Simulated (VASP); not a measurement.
## TePb: single point with PBE+D3(BJ)

**Measured values to compare with.**

From a printed reference work, monograph, for a bulk crystal of TePb at 4.2 K: band gap 0.19 eV (direct).

TePb:

```
Te Pb
1.0
     0.00000    3.22705    3.22705
     3.22705    0.00000    3.22705
     3.22705    3.22705    0.00000
Te Pb
1 1
Direct
  0.50000 0.50000 0.50000
  0.00000 0.00000 0.00000
```

```
Program                : VASP 6.6.1
Task                   : single point
Functional             : PBE
Dispersion             : D3(BJ)
Potentials or basis    : VASP PAW PBE potentials, release 64 (Te, Pb_d)
Cutoff                 : 500 eV
k mesh                 : 6 × 6 × 6
Occupations            : gaussian, width 0.1 eV
Spin                   : no spin polarisation
Dipole correction      : no
Further INCAR settings : ALGO = Normal; EDIFF = 1e-06; NBANDS = 17
```

```json
{
 "Pressure": "0.3 GPa",
 "Band gap on the k mesh": "0.73 eV",
 "Dispersion energy per atom": "-0.404 eV"
}
```

Levels at points of the mesh, in eV from the valence-band top:
```tsv
k point	band 7	band 8	band 9	band 10	band 11	band 12	band 13	band 14
(0.00, 0.00, 0.00)	-5.59	-1.36	-1.36	-1.36	4.08	4.08	4.08	5.79
(0.50, 0.00, 0.00)	-8.61	-0.90	-0.90	0.00	0.73	1.26	1.26	8.39
(0.50, 0.50, 0.00)	-7.30	-4.53	-2.82	-2.82	3.27	5.49	5.49	6.73
```

Wall time 40 s on 1 thread of Intel Xeon 8481C, on a shared host, peak memory 0.21 GiB.

A measured gap of TePb is 0.19 eV (direct; 4.2 K; a printed reference work, monograph); the calculated 0.73 eV misses it by +0.54 eV. Spin-orbit coupling on Pb, Te is left out. The value is that of PBE+D3(BJ) on a finite k mesh, which can miss the band edges, without temperature or zero-point motion.

Caveat: spin-orbit coupling is left out, which moves the levels of the heavy elements.
